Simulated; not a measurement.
The calculation used an electronic-structure code, DFT PBE, scalar-relativistic, plane waves, PAW, and for the lanthanide a 4f-in-core norm-conserving potential. All cells share a 690 eV cutoff and Γ-centred k meshes spaced about 0.3 Å⁻¹ or finer (0.25 for metals, 2π included). No spin polarisation.

Relaxed structures of SmAl₂F, with energies over the first row. Coordination counts Al or Sm atoms around F (for each partner element, those within 1.25 times its shortest distance or 1.15 times the sum of covalent radii, where it is the nearest in units of that sum or under 1.3).

```json
{"#": "1", "form": "P4/mmm", "sites": "Sm 1c; Al 2e; F 1a", "V (Å³/atom)": "19.3", "coordination": "F 4", "ΔE (meV/atom)": "0"}
{"#": "2", "form": "P4/mmm", "sites": "Sm 1b; Al 2h; F 1c", "V (Å³/atom)": "21.0", "coordination": "F 2", "ΔE (meV/atom)": "10"}
```

A further structure, relaxed alike:

```cif
data_structure
_symmetry_space_group_name_H-M 'P 1'
_symmetry_Int_Tables_number 1
_cell_length_a 4.0394
_cell_length_b 4.0394
_cell_length_c 9.0471
_cell_angle_alpha 90.000
_cell_angle_beta 90.000
_cell_angle_gamma 90.000
_cell_volume 147.62
loop_
_atom_site_label
_atom_site_type_symbol
_atom_site_fract_x
_atom_site_fract_y
_atom_site_fract_z
_atom_site_occupancy
Sm1 Sm 0.00000 0.00000 0.31338 1
Sm2 Sm 0.00000 0.00000 0.68662 1
Al1 Al 0.50000 0.50000 0.18831 1
Al2 Al 0.50000 0.50000 0.81169 1
Al3 Al 0.00000 0.50000 0.00000 1
Al4 Al 0.50000 0.00000 0.00000 1
F1 F 0.00000 0.50000 0.50000 1
F2 F 0.50000 0.00000 0.50000 1
```

**Question.** Where does it fall in the ranking, and at what energy?

**Answer.** It is the lowest, 256 meV/atom below row 1, with space group P4/mmm (No. 123) and 18.5 Å³/atom. Counting Al or Sm atoms around F, this cell and row 1 both have F 4. Around Sm lie 4 F at 2.63 Å, 4 Al at 3.07 Å, 1 Sm at 3.38 Å, 4 Al at 3.48 Å and 4 Sm at 4.04 Å; around Al on a site of symmetry 4mm lie 4 Al at 2.64 Å, 4 Sm at 3.07 Å, 1 Al at 3.41 Å and 4 F at 3.47 Å; Al on a site of symmetry mmm has 4 Al at 2.64 Å, 4 Al at 2.86 Å and 4 Sm at 3.48 Å; around F lie 4 Sm at 2.63 Å, 4 F at 2.86 Å and 4 Al at 3.47 Å.

For metals, differences of a few meV/atom aren't resolved. With atoms moved at random, the further cell (by 97 meV/atom) fell into a lower structure. Row 1 and row 2 had no clear such test and can be saddle points. Some candidate types were left out of the draw beforehand, so a known form may be missing.

The lanthanide is trivalent by construction, without f bands, f moments or other valences.

Wall time of the runs, where recorded: PBE cell relaxation (3 runs, 4 to 8 atoms), 73 s to 3.8 min each on one thread; PBE phonon run, 12 min on 3 threads. They ran on Intel Xeon Platinum 8375C (Ice Lake). Launch command of the longest: `dft run input.yaml --threads 3 --pin off --max-ram 8448MiB --backend cpu --events-out ev --progress --plain --runs-dir out`. Each time covers all that its run computed. The hosts were shared with other jobs. The program was a development build.
